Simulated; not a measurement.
Method: DFT PBE, scalar-relativistic, plane waves, PAW. Cutoff 420 eV, Γ-centred meshes of about 0.25 Å⁻¹ or finer for metals and 0.3 Å⁻¹ for insulators (2π included), Gaussian smearing. No spin polarisation.

Relaxed forms of MgZn2TeSe2:

Cell 1.

```
Mg Zn Te Se
1.0
    -2.11654    2.11654    8.92016
     2.11654   -2.11654    8.92016
     2.11654    2.11654   -8.92016
Mg Zn Te Se
1 2 1 2
Direct
  0.00000 0.00000 0.00000
  0.66117 0.66117 0.00000
  0.33883 0.33883 0.00000
  0.25000 0.75000 0.50000
  0.58413 0.08413 0.50000
  0.91587 0.41587 0.50000
```

Cell 2.

```
Mg Zn Te Se
1.0
     4.21152    0.00000    0.00000
    -2.10576    3.64728    0.00000
     0.00000    0.00000   10.46642
Mg Zn Te Se
1 2 1 2
Direct
  0.00000 0.00000 0.01816
  0.66667 0.33333 0.64830
  0.33333 0.66667 0.33932
  0.66667 0.33333 0.90244
  0.33333 0.66667 0.57596
  0.00000 0.00000 0.26581
```

Cell 3.

```
Mg Zn Te Se
1.0
     6.38736   -3.65386    0.00000
     6.38736    3.65386    0.00000
     0.00000    0.00000    6.85853
Mg Zn Te Se
2 4 2 4
Direct
  0.80957 0.19043 0.52059
  0.19043 0.80957 0.02059
  0.16630 0.48068 0.48851
  0.51932 0.83370 0.48851
  0.83370 0.51932 0.98851
  0.48068 0.16630 0.98851
  0.18482 0.81518 0.61125
  0.81518 0.18482 0.11125
  0.48309 0.16448 0.62407
  0.83552 0.51691 0.62407
  0.16448 0.48309 0.12407
  0.51691 0.83552 0.12407
```

Problem. Order them by Kohn–Sham gap, widest first, and say which is lowest in energy.

Solution. Gaps on the mesh: 1.61 eV for cell 3, 1.20 eV for cell 1, 0.44 eV for cell 2. Lowest in energy is cell 1; cell 3 lies 22 meV/atom higher and cell 2 lies 73 meV/atom higher. The widest gap doesn't belong to the lowest form. Counting Se or Te atoms around Mg and Zn (for each partner element, those within 1.25 times its shortest distance or 1.15 times the sum of covalent radii, where it is the nearest in units of that sum or under 1.3): cell 1 (I-4m2, 26.6 Å³/atom) has Mg 4, Zn 4; cell 2 (P3m1, 26.8 Å³/atom) has Mg 4, Zn 4; cell 3 (Cmc2_1, 26.7 Å³/atom) has Mg 4, Zn 4.

Gaps are read on each cell's k mesh and can be smaller between its points; Kohn–Sham gaps at this level usually fall short of measured ones. The missing spin–orbit coupling can work the other way here. These runs have no spin–orbit coupling, which can matter for Te. With atoms moved at random, cell 1 and cell 3 came back. Cell 2 had no clear such test and can be a saddle point. Some candidate types were left out of the draw beforehand, so a known form may be missing.

Time and hardware: 3 of the runs behind this (PBE cell relaxation; inputs of 6 to 12 atoms) needed 4.3 to 5.4 min of wall time each, on one thread of Arm Neoverse V2. Launch command: `dft run input.yaml --threads 1 --pin off --max-ram 2560MiB --backend cpu --events-out ev --progress --plain --runs-dir out`. The hosts were shared with other jobs. The program was a development build.
